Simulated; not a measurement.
**PbF2 with an F vacancy: Gradients around a point defect**

Defect: an F vacancy, cell charge +1, 23 atoms; a supercell of PbF2 (space group Pnma) built from a Materials Project structure (computed, not necessarily an observed phase), with the ions relaxed around the defect (PBE).

Space group Cm (No. 8); a = 12.8162, b = 7.7593, c = 9.9899 Å, β = 129.90°.

| site | Wyckoff | site symmetry | x | y | z |
| --- | --- | --- | --- | --- | --- |
| Pb1 | 2a | m | 0.0423 | 0.5000 | 0.0967 |
| Pb2 | 2a | m | 0.5731 | 0.5000 | 0.1367 |
| Pb3 | 4b | 1 | 0.6928 | 0.2577 | 0.8955 |
| Pb5 | 2a | m | 0.4533 | 0.0000 | 0.3953 |
| Pb6 | 2a | m | 0.4442 | 0.5000 | 0.3929 |
| Pb7 | 4b | 1 | 0.8082 | 0.2542 | 0.6011 |
| F9 | 2a | m | 0.8040 | 0.5000 | 0.8426 |
| F10 | 4b | 1 | 0.4371 | 0.2605 | 0.1536 |
| F12 | 2a | m | 0.9653 | 0.5000 | 0.6539 |
| F13 | 2a | m | 0.4773 | 0.5000 | 0.6651 |
| F14 | 4b | 1 | 0.7761 | 0.2708 | 0.3343 |
| F16 | 4b | 1 | 0.5931 | 0.2458 | 0.5707 |
| F18 | 2a | m | 0.6705 | 0.0000 | 0.4320 |
| F19 | 2a | m | 0.6595 | 0.5000 | 0.4380 |
| F20 | 4b | 1 | 0.0156 | 0.2388 | 0.9301 |
| F22 | 2a | m | 0.2297 | 0.0000 | 0.0650 |
| F23 | 2a | m | 0.2235 | 0.5000 | 0.0647 |

One atom of each set is listed; the run and its k-mesh use a cell of 23 atoms with edges of 8.59, 9.99, 7.49 Å.

The vacancy sits at fractional position (0.3112, 0.5000, 0.8465).

The numbers come from a DFT calculation (r2SCAN, plane waves and PAW, scalar-relativistic, 500 eV cutoff, Γ-centred 3×3×3 k-points, Fermi–Dirac smearing 0.01 eV, cell charge +1).

V_zz is the principal component of the electric field gradient with the largest magnitude, and η = (V_xx − V_yy)/V_zz.

The last gradient column comes from a run on the pure host: its own cell of 12 atoms at the same lattice, r2SCAN, 4×7×4 k-points, ions relaxed with PBE. Small differences can come from the two k-meshes.

**Question.** List the sites by distance from the defect with their parameters.

**Answer.** The run is not spin-polarised.

```json
{"site": "Pb2", "atoms alike": "1", "distance (Å)": "2.68", "V_zz (10²¹ V/m²)": "11.47", "η": "0.51", "V_zz (η) in the pure host": "-4.02 (0.60)"}
{"site": "Pb3", "atoms alike": "2", "distance (Å)": "2.74", "V_zz (10²¹ V/m²)": "6.71", "η": "0.61", "V_zz (η) in the pure host": "-4.02 (0.60)"}
{"site": "F20", "atoms alike": "2", "distance (Å)": "2.86", "V_zz (10²¹ V/m²)": "1.20", "η": "0.53", "V_zz (η) in the pure host": "-1.83 (0.54)"}
{"site": "F10", "atoms alike": "2", "distance (Å)": "3.02", "V_zz (10²¹ V/m²)": "1.26", "η": "0.59", "V_zz (η) in the pure host": "0.81 (0.87)"}
{"site": "F23", "atoms alike": "1", "distance (Å)": "3.03", "V_zz (10²¹ V/m²)": "-1.61", "η": "0.58", "V_zz (η) in the pure host": "-1.83 (0.54)"}
{"site": "F16", "atoms alike": "2", "distance (Å)": "3.03", "V_zz (10²¹ V/m²)": "-2.06", "η": "0.55", "V_zz (η) in the pure host": "-1.83 (0.54)"}
{"site": "Pb7", "atoms alike": "2", "distance (Å)": "3.13", "V_zz (10²¹ V/m²)": "5.75", "η": "0.95", "V_zz (η) in the pure host": "-4.02 (0.60)"}
{"site": "F18", "atoms alike": "1", "distance (Å)": "3.29", "V_zz (10²¹ V/m²)": "-1.65", "η": "0.41", "V_zz (η) in the pure host": "-1.83 (0.54)"}
{"site": "F12", "atoms alike": "1", "distance (Å)": "3.52", "V_zz (10²¹ V/m²)": "-1.23", "η": "0.49", "V_zz (η) in the pure host": "0.81 (0.87)"}
{"site": "Pb1", "atoms alike": "1", "distance (Å)": "4.54", "V_zz (10²¹ V/m²)": "-5.47", "η": "0.11", "V_zz (η) in the pure host": "-4.02 (0.60)"}
{"site": "Pb6", "atoms alike": "1", "distance (Å)": "4.56", "V_zz (10²¹ V/m²)": "-7.64", "η": "0.31", "V_zz (η) in the pure host": "-4.02 (0.60)"}
{"site": "F14", "atoms alike": "2", "distance (Å)": "5.02", "V_zz (10²¹ V/m²)": "-1.49", "η": "0.78", "V_zz (η) in the pure host": "0.81 (0.87)"}
```

The nearest sites are listed, then the nearest (where missing) and the farthest of each element, and those where the tensor moves most: 12 of 17 sites, with |V_zz| up to 3.41 on the others.

Against the pure host, among the host's own atoms, the gradient tensor moves most on Pb2 at 2.68 Å, by 11.37 along its most changed direction (V_zz from -4.02 to 11.47, now along another axis); on F14, the farthest listed (5.02 Å), it moves by 1.67. On Pb2, Pb3, F20, Pb7, F12 and F14 the largest value lies along another axis than in the host, so the two V_zz can't be compared directly.

The defect repeats with the cell of 23 atoms, so it feels its images. Pb1 and F14 lie about as near to a second image as to the first, so V_zz and η there (zeros too) aren't those beside a lone defect. A uniform background compensates the cell's charge. Spin–orbit coupling is left out, which by the program's warning shifts gradients at and beside Pb by some per cent, and by up to a factor of two. Where η is near 1 the sign of V_zz means little.

The run took 2.4 min of wall time (2.3 min of CPU time) and 1.9 GiB at its peak, on 1 thread of Intel Xeon Platinum 8488C (Sapphire Rapids) (x86_64; 16 cores open to the job, memory cap 3.0 GiB, no GPU), a shared host with a load of 0.8 a core.
